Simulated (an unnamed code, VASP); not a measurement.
# Cross-check of Al26CuN27 (Cu_Al) between VASP and the unnamed code, part 2 of 2

One calculation is typed for both programs; each brings its own data sets. How far apart do they land? Of the first pair: The structure shown is the start of the unnamed-code relaxation below; VASP solves that cell, so the two are compared at the walk's first step.

VASP 6.6.1 and the unnamed code.

So far: The structure; the unnamed code: relaxation, r2SCAN.

### 3. VASP: single point, r2SCAN, start cell, pair 1

Level of this step: r2SCAN, spin-polarised from a ferromagnetic start; plane waves and PAW (Al, N, Cu) (VASP).

The same cell, functional and mesh now go to VASP, with its own data sets.

Lines of VASP's logs that name or quote its potential files are left out.

Input file INCAR:

```
SYSTEM = Al26CuN27
PREC = Accurate
ENCUT = 580
EDIFF = 1E-06
NELM = 200
ISMEAR = 0
SIGMA = 0.01
LREAL = Auto
ALGO = Normal
METAGGA = R2SCAN
LASPH = .TRUE.
NELECT = 225
NBANDS = 152
ISPIN = 2
MAGMOM = -0 -0 -0 0 -0 -0 0 -0 -0 -0 -0 0 0 -0 -0 0 -0 -0 0 0 -0 -0 -0 -0 -0 0 -0 -0 -0 -0 0 -0 -0 -0 0.06 0.03 -0 0 -0 -0 0.06 0 0.16 0.02 -0 0 -0 -0 -0 -0 0.03 -0 0 0.5
LMAXMIX = 4
LORBIT = 11
LWAVE = .FALSE.
LCHARG = .FALSE.
ISIF = 2
ISYM = 0
NUPDOWN = 1
GGA_COMPAT = .FALSE.
LMIXTAU = .TRUE.
NCORE = 2
```

Input file POSCAR:

```
Al26CuN27
1.0
    0.0000000000      6.5541898631      6.5541898631
    6.5541898631      0.0000000000      6.5541898631
    6.5541898631      6.5541898631      0.0000000000
Al N Cu
26 27 1
Direct
    0.0024878742      0.0000974949      0.9937749744
    0.9979808336      0.0008577719      0.3390477002
    0.0047457429      0.0019658417      0.6611559309
    0.0044783567      0.3291081041      0.0030559078
    0.9975625515      0.3325754282      0.3397567886
    0.9966024024      0.3398030186      0.6649339722
    0.0038422750      0.6604851386      0.0000544690
    0.0015691489      0.6622259334      0.3387623103
    0.9993221130      0.6607109483      0.6696200586
    0.3343770238      0.9973684772      0.9958480757
    0.3278736266      0.0003620585      0.3386447519
    0.3316733335      0.0003863178      0.6725227819
    0.3341507563      0.3286397778      0.9981972600
    0.3379709081      0.3289665916      0.3361630569
    0.3308329550      0.3391174266      0.6675839564
    0.3377801141      0.6696871912      0.9971085671
    0.3298671606      0.6673462459      0.3301529320
    0.6676854182      0.9972565641      0.0057686763
    0.6609881756      0.9990337479      0.3354426780
    0.6729025390      0.9999723841      0.6634241746
    0.6617335766      0.3334364041      0.0057457139
    0.6668373348      0.3272775957      0.3348301691
    0.6605196966      0.3333811723      0.6687648041
    0.6601486363      0.6680942407      0.0019458545
    0.6607504650      0.6688889232      0.3375715453
    0.6705832592      0.6703037434      0.6621477392
    0.0894496516      0.0829194777      0.0819584130
    0.0864094590      0.0818758704      0.4206165915
    0.0833863546      0.0894366828      0.7459233105
    0.0877373119      0.4107007969      0.0851122735
    0.0802389786      0.4222464649      0.4127406371
    0.0816958329      0.4181174268      0.7552602386
    0.0898501588      0.7468187682      0.0818148408
    0.0823496895      0.7563350473      0.4128121944
    0.0822730973      0.7503654308      0.7450230466
    0.4154514985      0.0811914228      0.0898335282
    0.4211582297      0.0828390711      0.4108086669
    0.4230454958      0.0796625534      0.7482173392
    0.4196083051      0.4178541600      0.0768185711
    0.4226609326      0.4168329049      0.4123093863
    0.4129376104      0.4128825311      0.7528217221
    0.4130702736      0.7475445635      0.0895935291
    0.4130197716      0.7534940402      0.4127010441
    0.4201021114      0.7539661046      0.7475784349
    0.7505961992      0.0822888887      0.0782352984
    0.7549232786      0.0824563388      0.4111077885
    0.7504017434      0.0820294363      0.7451629571
    0.7461789485      0.4153536222      0.0821127418
    0.7546783208      0.4110181512      0.4157494758
    0.7520207841      0.4117700366      0.7550435833
    0.7472749649      0.7519054380      0.0885807418
    0.7517058710      0.7520339055      0.4100979764
    0.7536263220      0.7510311881      0.7517417260
    0.3352984955      0.6667884348      0.6605171792
```

Input file KPOINTS:

```
Points of the shifted mesh
1
Reciprocal
 0.2500000000  0.2500000000  0.2500000000 1
```

The projector-augmented-wave data sets are Al, N and Cu (PBE family, release 64).

Launch:

```bash
mpirun -np 8 vasp_std
```

Numbers of over 12 decimals in the logs are rounded to 6 here.

The program printed:

```text
[banner, memory and clock lines left out]
running    8 mpi-ranks, on    1 nodes
[...]
|                                                                             |
|               ----> ADVICE to this user running VASP <----                  |
|                                                                             |
|     You enforced a specific xc type in the INCAR file but a different       |
|     [... a line on the potential file left out ...]
|     I HOPE YOU KNOW WHAT YOU ARE DOING!                                     |
|                                                                             |

 LDA part: xc-table for (None), standard interpolation
 POSCAR, INCAR and KPOINTS ok, starting setup
[...]
entering main loop
       N       E                     dE             d eps       ncg     rms          rms(c)
DAV:   1     0.147431837724E+04    0.14743E+04   -0.10795E+05   608   0.155E+03
DAV:   2    -0.401915454136E+03   -0.18762E+04   -0.17322E+04   728   0.360E+02
DAV:   3    -0.618700237301E+03   -0.21678E+03   -0.21080E+03   736   0.134E+02
DAV:   4    -0.629842041653E+03   -0.11142E+02   -0.11023E+02   936   0.367E+01
DAV:   5    -0.629953173105E+03   -0.11113E+00   -0.11075E+00   712   0.293E+00BRMIX: very serious problems
 the old and the new charge density differ
 old charge density:   224.00000 new  225.00000
    0.545E+01
DAV:   6    -0.538937917327E+03    0.91015E+02   -0.38307E+02   880   0.112E+02    0.341E+01
DAV:   7    -0.502438453302E+03    0.36499E+02   -0.98516E+01   872   0.955E+01    0.172E+01
DAV:   8    -0.501381760012E+03    0.10567E+01   -0.27750E+01   928   0.693E+01    0.120E+01
DAV:   9    -0.503421954865E+03   -0.20402E+01   -0.94458E+00   912   0.331E+01    0.613E+00
[...]
DAV:  20    -0.504671984001E+03    0.25799E-06   -0.34074E-05   920   0.488E-02    0.143E-02
DAV:  21    -0.504671982463E+03    0.15380E-05   -0.14610E-05   872   0.273E-02    0.946E-03
DAV:  22    -0.504671982534E+03   -0.70428E-07   -0.41628E-06   640   0.176E-02
   1 F= -.50467198E+03 E0= -.50467198E+03  d E =-.291132E-15  mag=     1.0000
```

From OUTCAR (step 3):

```text
  FREE ENERGIE OF THE ION-ELECTRON SYSTEM (eV)
  ---------------------------------------------------
  free  energy   TOTEN  =      -504.6719825337 eV

  energy  without entropy=     -504.6719825337  energy(sigma->0) =     -504.67198253

 magnetization (x)
# of ion       s       p       d       tot
------------------------------------------
    1        0.000  -0.000   0.000   0.000
    2       -0.000   0.000   0.000   0.000
    3       -0.001  -0.001   0.000  -0.002
    4        0.000  -0.000   0.000   0.000
    5       -0.000  -0.000   0.000  -0.000
    6       -0.000  -0.000   0.000  -0.000
    7       -0.001  -0.000   0.000  -0.001
    8       -0.000  -0.000   0.000  -0.000
    9       -0.001  -0.001   0.000  -0.002
   10       -0.000  -0.000   0.000  -0.000
   11       -0.001  -0.001   0.000  -0.001
   12       -0.000   0.000   0.000   0.000
   13        0.000   0.001   0.000   0.001
[...]
--------------------------------------------------
tot          0.012   0.356   0.494   0.862
```

The cell is charged against a uniform background.

The run ends at a pressure of 4.42 GPa, with forces up to 2.3 eV/Å.

### 4. Side by side

Known differences besides the potentials themselves: VASP starts from the moments at which the unnamed code ended; VASP keeps PBE cores, the unnamed code makes them for the functional; fixed occupations in the unnamed code, narrow Gaussian smearing in VASP; the cutoff is 500 eV in the unnamed code and 580 eV in VASP (PREC = Accurate, projectors in real space). Total energies have different zeros and are not compared.

Forces on 7 of the 54 atoms, those with the largest forces and the largest differences (eV/Å; atoms numbered as in POSCAR):

```tsv
atom	unnamed code x, y, z	VASP x, y, z
Al8	-0.048, -1.682, 1.280	-0.045, -1.692, 1.281
Al9	0.738, 0.048, 1.549	0.737, 0.044, 1.547
N31	-0.130, 1.676, -0.189	-0.134, 1.689, -0.192
N35	1.420, -0.870, -1.039	1.457, -0.900, -1.078
N41	-1.172, 1.677, -0.825	-1.188, 1.708, -0.850
N43	-1.153, -1.339, 1.003	-1.197, -1.386, 1.047
N44	1.107, 1.489, 1.292	1.129, 1.513, 1.311
```

The forces differ by 11 meV/Å r.m.s., which is 1.5 % of the r.m.s. force of 0.757 eV/Å (both taken over all components). Moments aren't recorded for both runs of this pair, so they may hold unlike magnetic states. The cell carries a charge of -1 e against a uniform background, so its pressure also hangs on how the neutralising background is counted, and in a defect's cell a gap may be the spacing between its levels.

### 5. The unnamed code: relaxation, r2SCAN

This run makes the geometry at which the two programs are then compared.

The structure compared here is the end of the unnamed-code relaxation.

This is the run of step 2 again, met here at its other cell.

### 6. VASP: single point, r2SCAN, relaxed atoms in a fixed cell, pair 2

The same cell, functional and mesh now go to VASP, with its own data sets.

INCAR is that of step 3.

Input file POSCAR:

```
Al26CuN27
1.0
    0.0000000000      6.5541898600      6.5541898600
    6.5541898600      0.0000000000      6.5541898600
    6.5541898600      6.5541898600      0.0000000000
Al N Cu
26 27 1
Direct
    0.0007234578      0.9993700536      0.9992595276
    0.0004624939      0.9992108046      0.3334744487
    0.0001966802      0.9994681003      0.6667594604
    0.0012430671      0.3336769768      0.9986671816
    0.0009104465      0.3333794804      0.3318912193
    0.0007745894      0.3332081227      0.6665158850
    0.0013270732      0.6678687022      0.9969028871
    0.9995367968      0.6663860712      0.3331571169
    0.0006872952      0.6674884714      0.6667086632
    0.3345242145      0.9989855465      0.9993532538
    0.3327871867      0.9985473497      0.3345898143
    0.3341363512      0.9967629374      0.6686236151
    0.3354607965      0.3337444232      0.9969038173
    0.3339209024      0.3320246110      0.3331616924
    0.3350717681      0.3331296382      0.6667287670
    0.3345209270      0.6669589631      0.9986101640
    0.3327606457      0.6652543339      0.3335578033
    0.6670279554      0.9994902680      0.9992149713
    0.6662182751      0.9987184044      0.3340847289
    0.6665908117      0.9990581627      0.6679348660
    0.6669183015      0.3331793700      0.9992618400
    0.6667341757      0.3329464245      0.3334762287
    0.6670044464      0.3326392668      0.6667838561
    0.6665236818      0.6669688506      0.9993588408
    0.6660429169      0.6652781655      0.3345983133
    0.6643193350      0.6665822851      0.6686257163
    0.0837730213      0.0833794880      0.0833264135
    0.0833453786      0.0842817280      0.4159671276
    0.0834704452      0.0842847945      0.7499375289
    0.0847229231      0.4171516947      0.0822674271
    0.0840070584      0.4164764669      0.4163211491
    0.0843545147      0.4167810554      0.7493745667
    0.0834384214      0.7497821425      0.0839489179
    0.0829424708      0.7497404292      0.4161706701
    0.0679134769      0.7577760034      0.7524879647
    0.4169499460      0.0828080607      0.0842363781
    0.4166827115      0.0826404954      0.4172435743
    0.4168310701      0.0834204901      0.7499780129
    0.4173404081      0.4158877324      0.0839607278
    0.4172711729      0.4154343200      0.4161799943
    0.4253408483      0.4003066795      0.7525498935
    0.4167739678      0.7492314394      0.0846724387
    0.4201753803      0.7527194810      0.4030250919
    0.4223893524      0.7548272107      0.7572535420
    0.7504541898      0.0829132183      0.0838435410
    0.7503738460      0.0828586545      0.4168601392
    0.7511195085      0.0835529385      0.7498120628
    0.7509379471      0.4162221654      0.0833267972
    0.7517983651      0.4158345097      0.4159729440
    0.7518511126      0.4159158662      0.7499380972
    0.7503657580      0.7494005394      0.0842209229
    0.7501463427      0.7491711505      0.4172404125
    0.7509808329      0.7492811540      0.7499757687
    0.3342405970      0.6667016495      0.6640214164
```

KPOINTS is that of step 3.

Launch:

```bash
mpirun -np 8 vasp_std
```

The program printed:

```text
[banner, memory and clock lines left out]
running    8 mpi-ranks, on    1 nodes
[...]
[... a notice as in an earlier step ...]

 LDA part: xc-table for (None), standard interpolation
 POSCAR, INCAR and KPOINTS ok, starting setup
[...]
entering main loop
       N       E                     dE             d eps       ncg     rms          rms(c)
DAV:   1     0.148017935743E+04    0.14802E+04   -0.10783E+05   608   0.155E+03
DAV:   2    -0.401901872027E+03   -0.18821E+04   -0.17167E+04   744   0.360E+02
DAV:   3    -0.619700891578E+03   -0.21780E+03   -0.21177E+03   728   0.136E+02
DAV:   4    -0.631781672107E+03   -0.12081E+02   -0.11899E+02   968   0.381E+01
DAV:   5    -0.631875560268E+03   -0.93888E-01   -0.93594E-01   696   0.273E+00BRMIX: very serious problems
 the old and the new charge density differ
 old charge density:   224.00000 new  225.00000
    0.545E+01
DAV:   6    -0.539756966888E+03    0.92119E+02   -0.36729E+02   888   0.919E+01    0.352E+01
DAV:   7    -0.504432809394E+03    0.35324E+02   -0.89477E+01   872   0.844E+01    0.170E+01
DAV:   8    -0.503479868960E+03    0.95294E+00   -0.24970E+01   944   0.681E+01    0.126E+01
DAV:   9    -0.505286488078E+03   -0.18066E+01   -0.91436E+00   912   0.298E+01    0.602E+00
[...]
DAV:  20    -0.506379731549E+03    0.60396E-05   -0.50017E-05   936   0.453E-02    0.220E-02
DAV:  21    -0.506379729007E+03    0.25419E-05   -0.22137E-05   936   0.221E-02    0.126E-02
DAV:  22    -0.506379729398E+03   -0.39060E-06   -0.60402E-06   768   0.280E-02
   1 F= -.50637973E+03 E0= -.50637973E+03  d E =-.310158E-18  mag=     1.0000
```

Hardware: 8 MPI ranks of AMD EPYC 7R43 (Zen 3), shared host.

Parts of OUTCAR (step 6):

```text
  FREE ENERGIE OF THE ION-ELECTRON SYSTEM (eV)
  ---------------------------------------------------
  free  energy   TOTEN  =      -506.3797293979 eV

  energy  without entropy=     -506.3797293979  energy(sigma->0) =     -506.37972940

 magnetization (x)
# of ion       s       p       d       tot
------------------------------------------
    1       -0.000   0.000   0.000  -0.000
    2        0.000   0.000   0.000   0.000
    3       -0.000  -0.000   0.000  -0.000
    4        0.000  -0.000   0.000   0.000
    5       -0.000  -0.000   0.000  -0.000
    6       -0.000  -0.000   0.000  -0.000
    7       -0.000   0.001   0.000   0.000
    8       -0.000  -0.000   0.000  -0.000
    9       -0.000  -0.000   0.000  -0.001
   10       -0.000  -0.000   0.000  -0.000
   11       -0.001  -0.001   0.000  -0.002
   12        0.000   0.000   0.000   0.000
   13       -0.000   0.001   0.000   0.000
[...]
--------------------------------------------------
tot          0.008   0.369   0.484   0.862
```

The run ends at a pressure of 3.89 GPa, with forces up to 0.061 eV/Å.

### 7. Side by side

What differs besides the data sets and the points named for the pairs above, as far as they apply: site moments are counted in spheres of each program's own size. Total energies have different zeros and are not compared.

Both answers:

```tsv
quantity	unnamed code	VASP	difference
total moment, fixed by the input (μB)	1.00	1.00	0.00
moment on Cu54 (μB)	0.50	0.51	-0.01
moment on N43 (μB)	0.16	0.16	0.00
moment on N35 (μB)	0.06	0.07	0.00
moment on N41 (μB)	0.06	0.06	0.00
```

The largest component of a force difference here is 39 meV/Å. The cell carries a charge of -1 e against a uniform background, so its pressure also hangs on how the neutralising background is counted, and in a defect's cell a gap may be the spacing between its levels.

### 8. Results

```json
{
 "r.m.s. force difference (single point, r2SCAN, start cell, pair 1)": "1.5 % of the r.m.s. force",
 "difference in moment on Cu54 (single point, r2SCAN, relaxed atoms in a fixed cell, pair 2)": "-0.012 μB",
 "r.m.s. force difference (single point, r2SCAN, relaxed atoms in a fixed cell, pair 2)": "7.8 meV/Å"
}
```

In words: The r.m.s. force difference is 7.8 meV/Å (single point, r2SCAN, relaxed atoms in a fixed cell, pair 2), within the 12 meV/Å picked in this series as the mark of a large difference. The data sets hold unlike numbers of valence electrons (233 in the unnamed code and 225 in VASP), so part of the differences may come from the potentials. How closely two codes agree says nothing of how well the functional describes the real material.

[Lines on the potential files, build, host, timing and source positions are cut from VASP's logs without a mark.]

[Logs are printed without paths, hosts, clocks, repeated set-up lines and the standing remarks that a program may print on its own settings, such as how far it seeks lower states.]

[Hosts, paths, dates, database ids (printed as entryN), source tags and the programs' standing remarks are cut or masked in the printed files.]

[VASP runs that did not converge can be left out without a line of their own.]
